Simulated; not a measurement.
Consider a crystal of B3C in space group R-3m (No. 166), with B on 18h; C on 6c. The guess for B3C was proposed by analogy with related compounds.

Level of theory: DFT PBE, scalar-relativistic, plane waves, PAW. Cutoff 420 eV, Γ-centred mesh, Gaussian smearing, no spin polarisation.

The zero of energy is the elements' standard structures at the same level; no fitted shifts are applied.

**Question.** Give the relaxed lattice parameters and positions.

**Answer.**

Space group R-3m:H (No. 166). a = 4.073 Å, b = 4.073 Å, c = 14.039 Å, α = 90.00°, β = 90.00°, γ = 120.00°
| atom | site | symmetry | x | y | z |
| --- | --- | --- | --- | --- | --- |
| B | 18h | .m | 0.2902 | 0.1451 | 0.9468 |
| C | 6c | 3m | 0.6667 | 0.3333 | 0.7793 |

B is surrounded by 1 C at 1.57 Å and 4 B at 1.77–1.81 Å; around C lie 1 C at 1.52 Å and 3 B at 1.57 Å. Another local minimum with the same sites may exist.

**Question.** And its energy and gap?

**Answer.** The formation energy is +0.30 eV/atom and the gap on the 12×12×12 mesh of the 8-atom cell is 0 eV (a metal). The separate elements lie lower, so it is unstable against them.

The last run used Gaussian smearing of 0.10 eV. The reference form of C is held partly by dispersion forces, which this level lacks. A structure relaxed within its symmetry needn't be a true minimum.

Wall time of the runs with 8 atoms in the input, where recorded: PBE single point (2 runs), 27 s each; PBE cell relaxation (2 runs), 39 s to 3.8 min each. They ran on one thread of Intel Xeon at 2.5 GHz (Skylake/Cascade Lake). The times give a sense of scale, and aren't a controlled comparison. The hosts were shared, and the program was a development build.
